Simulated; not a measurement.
Elements on the sites of an ideal fcc lattice, at a guessed lattice constant:

```
Ru Ag Os Pt Au
1.0
    -3.90888    3.90888   -3.90888
     3.90888    3.90888    3.90888
     3.90888   -3.90888   -3.90888
Ru Ag Os Pt Au
2 1 9 3 1
Direct
  0.00000 0.25000 0.75000
  0.75000 0.25000 0.00000
  0.75000 0.00000 0.25000
  0.25000 0.00000 0.75000
  0.50000 0.00000 0.50000
  0.75000 0.50000 0.75000
  0.25000 0.25000 0.50000
  0.50000 0.75000 0.75000
  0.50000 0.25000 0.25000
  0.00000 0.00000 0.00000
  0.00000 0.75000 0.25000
  0.25000 0.75000 0.00000
  0.75000 0.75000 0.50000
  0.25000 0.50000 0.25000
  0.50000 0.50000 0.00000
  0.00000 0.50000 0.50000
```

Cell and atoms were relaxed without symmetry on coarser meshes and computed once more. Theory: DFT PBE, scalar-relativistic, plane waves, PAW.

Plane waves to 420 eV, a k mesh through Γ of 6×6×6 on the computed 16-atom cell and Gaussian smearing (0.10 eV); no spin polarisation.

The relaxation ran on 3×3×3 k points with a smearing of 0.1 eV, from sites shaken by 0.02 Å.

Task: What does the relaxation give?

Result: A volume of 14.84 Å³/atom and no gap on the mesh. It lies 0.26 eV/atom above the elements' standard states (static lattices, no corrections for gases). The atoms leave their sites by 0.07 Å (root mean square) and 0.11 Å at most, and the cell stretches by up to 0.4 % at fixed volume.

```xyz
16
Lattice="-3.9186 3.9014 -3.9025 3.9026 3.8783 3.8954 3.9212 -3.8943 -3.8980" Properties=species:S:1:pos:R:3 pbc="T T T"
Ru    3.9482   -1.9727   -1.9957
Ru    1.9042    0.0220   -5.7654
Ag   -1.9585    1.9525   -3.9150
Os    1.9946   -1.8905   -3.9526
Os    0.0730   -0.0328   -3.8589
Os    1.9903    1.8899   -3.9527
Os    1.8653    0.0296   -2.0235
Os    3.8944    1.9841   -1.9550
Os   -0.0237    1.8666   -1.9045
Os    7.7732   -0.0028   -0.0209
Os    3.8460    2.0225    1.9555
Os    2.0033    3.8786    1.9745
Pt    1.9581    3.8935   -1.9906
Pt    1.9441    1.9442   -0.0070
Pt    3.8520   -0.0033   -3.8847
Au   -0.0035    3.8829   -3.9103
```

The final mesh leaves forces up to 0.16 eV/Å and stresses up to 0.4 GPa: the relaxation ran on a coarser mesh, so the cell's shape, its bonds and its energy belong partly to that mesh.

Spin-orbit coupling is left out, which matters for the bands of heavy elements.

Cost: 2 runs of about 12 core-minutes in all (earlier runs that led there not counted), on Intel Xeon Platinum 8488C (Sapphire Rapids) (shared hosts).